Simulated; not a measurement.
The calculation used DFT PBE, scalar-relativistic, plane waves, PAW. The final run on the 10-atom cell used 420 eV, a Γ-centred 12×12×12 mesh, 0.10 eV smearing and no spin polarisation.

Formation energies are uncorrected and count from the elements' standard states at the same level.

Q: Find a candidate tetragonal metal that holds Hg and 2 more elements, with a formation energy near −0.38 eV/atom and about 30 Å³ per atom, in a cell of 10 atoms. Its symmetry should be I-4m2 (No. 119).

A: Cd2Hg3Se5, space group I-4m2 (No. 119). Around Cd lie 4 Se at 2.69 Å; around Hg on a site of symmetry 2mm lie 4 Se at 2.71 Å; Hg on a site of symmetry -4m2 is surrounded by 4 Se at 2.71 Å; Se on a site of symmetry 2mm has 2 Cd at 2.69 Å and 2 Hg at 2.71 Å; 2 more sites not described.

```
Cd Hg Se
1.0
    -2.20528    2.20528   15.57265
     2.20528   -2.20528   15.57265
     2.20528    2.20528  -15.57265
Cd Hg Se
2 3 5
Direct
  0.20070 0.20070 0.00000
  0.79930 0.79930 0.00000
  0.60095 0.60095 0.00000
  0.39905 0.39905 0.00000
  0.00000 0.00000 0.00000
  0.15149 0.65149 0.50000
  0.75000 0.25000 0.50000
  0.34851 0.84851 0.50000
  0.94953 0.44953 0.50000
  0.55047 0.05047 0.50000
```

The volume per atom is 30.29 Å³. The density is 6.70 g/cm³, the energy over the elements is −0.38 eV/atom and the gap on the 12×12×12 mesh of the 10-atom cell is 0 eV (the bands meet within 0.015 eV).

It was reached by relaxing an invented guess, and it needn't be the stable form of this composition. Other answers may fit too; this one was computed.

Spin–orbit coupling, which can matter for Hg, is left out. The reference form of Se is held partly by dispersion forces, which this level lacks. A later test with randomly moved atoms came back to the same energy, though modes that don't fit the test's cell weren't probed.

Wall times with 10 atoms in the input, where recorded: PBE single point, 14 s; PBE cell relaxation (2 runs), 79 s to 7.2 min each. They ran on 4 threads of AMD EPYC 7R43 (Zen 3). Launch command: `dft run input.yaml --threads 4 --pin off --max-ram 8192MiB --backend cpu --events-out ev --progress --plain --runs-dir out`. The times give a sense of scale, and aren't a controlled comparison. The hosts were shared, so the times are rough. The program was a development build.
